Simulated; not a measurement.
# Turning moments in FeRh

System: FeRh, a test cell of our own (not relaxed); the cell holds 4 atoms.

```yaml
crystal:
  lattice:
    - [0.00000, 2.99150, 2.99150]
    - [2.99150, 0.00000, 2.99150]
    - [2.99150, 2.99150, 0.00000]
  atoms:
    - { symbol: Fe, position: [0.00000, 0.00000, 0.00000] }
    - { symbol: Fe, position: [0.50000, 0.50000, 0.50000] }
    - { symbol: Rh, position: [0.25000, 0.25000, 0.25000] }
    - { symbol: Rh, position: [0.75000, 0.75000, 0.75000] }
```

Site labels below count the atoms in this order, from 1.

Method: development build ahead of 0.2.0, DFT, PBE, PAW (an earlier, harder data set), plane waves, scalar-relativistic.

| Setting | Value |
| --- | --- |
| Plane-wave cutoff | 844 eV |
| k-point mesh | 4×4×4 (Γ-centred) |
| Occupations | Gaussian smearing, 0.1 eV |
| Valence electrons | 66 |

Site vectors of these older runs were integrated over wider regions than atomic spheres, and need not add up to the total.

Spins are non-collinear; moments are vectors (x, y, z) in μB. Without spin–orbit coupling a common rotation of all moments costs nothing, so only their relative directions matter.

The default search lets the program follow hints of a lower state (another filling of open shells, a soft direction), where it sees any. With a search on, the program may also reshape the start on open shells.

A converged state need not be the lowest one of the cell; “lowest” counts the 3 runs made.

| starting vectors | settings | outcome | final moments | F − F(lowest) (meV/atom) |
| --- | --- | --- | --- | --- |
| Fe1 (1.06, 0.00, 2.91), Fe2 (-1.06, 0.00, 2.91) | default search for lower states | converged in 76 iterations | Fe1 (2.95, 0.00, 0.00), Fe2 (-2.95, 0.00, 0.00) μB (collinear, opposed) | 0.0 |
| Fe1 (0.00, 0.00, 3.10), Fe2 (0.00, 0.00, 3.10) | default search for lower states | converged in 55 iterations | Fe1 (-2.95, 0.00, 0.00), Fe2 (2.95, 0.00, 0.00) μB (collinear, opposed) | 0.0 |
| Fe1 (0.00, 0.00, 3.10), Fe2 (0.00, 0.00, -3.10) | default search for lower states | converged in 20 iterations | site vectors not recorded: net moment 0.00 μB, absolute moment 6.62 μB | 0.0 |

All converged runs end at the same energy, within 0.2 meV/atom.

Run times: 3 timed runs behind this (PBE single point; inputs of 4 atoms) took 73 s to 8.5 min of wall time each, on 2 threads (processor not recorded).
